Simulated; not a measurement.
Method: DFT PBE, scalar-relativistic, plane waves, PAW. All cells share a 420 eV cutoff and Γ-centred k meshes spaced at most about 0.3 Å⁻¹ (about 0.25 or finer for metals, 2π included). Spin is collinear.

These are static total energies at zero pressure.

Two relaxed structures of ZrWS₃:

A. (parallel moments up to 1.1 μB)

```
Zr W S
1.0
     4.65226    0.00000    0.00000
     0.00000    4.65226    0.00000
     0.00000    0.00000    4.65226
Zr W S
1 1 3
Direct
  0.00000 0.00000 0.00000
  0.50000 0.50000 0.50000
  0.00000 0.50000 0.50000
  0.50000 0.50000 0.00000
  0.50000 0.00000 0.50000
```

B. (parallel moments up to 3.7 μB)

```
Zr S W
1.0
     4.91724    0.00000    0.00000
     0.00000    4.91724    0.00000
     0.00000    0.00000    4.91724
Zr S W
1 3 1
Direct
  0.50000 0.50000 0.50000
  0.50000 0.50000 0.00000
  0.00000 0.50000 0.50000
  0.50000 0.00000 0.50000
  0.00000 0.00000 0.00000
```

**Question.** Which arrangement of the elements on these sites is preferred, and by what margin?

**Answer.** A is lower, by 0.46 eV/atom. The two share one framework of sites and differ in which element sits where. A has the cubic perovskite type, space group Pm-3m (No. 221), 20.1 Å³/atom and no gap on its mesh; B has the cubic perovskite type, space group Pm-3m (No. 221), 23.8 Å³/atom and no gap. Counting S atoms around W and Zr (those within 1.25 times the shortest such distance or 1.15 times the sum of covalent radii; the shortest distance is added where it is long for a bond), A has Zr 12, W 6 and B has Zr 6, W 12 from 3.5 Å. The denser one is the lower, and pressure would at first widen the difference. Even the lower one lies +0.03 eV/atom against the reference forms of the elements (uncorrected), so neither is stable at this level. In A, Zr has 12 S at 3.29 Å; W is surrounded by 6 S at 2.33 Å; S is surrounded by 2 W at 2.33 Å, 4 Zr at 3.29 Å and 8 S at 3.29 Å. In B, around Zr lie 6 S at 2.46 Å; around S lie 2 Zr at 2.46 Å, 4 W at 3.48 Å and 8 S at 3.48 Å; around W lie 12 S at 3.48 Å. Both come from invented guesses. The lowest form computed isn't among them: it has space group P-6m2 (No. 187), 20.4 Å³/atom and lies 0.79 eV/atom below the best shown.

These runs have no spin–orbit coupling, which can matter for W. The magnetic state reached may not be the lowest.
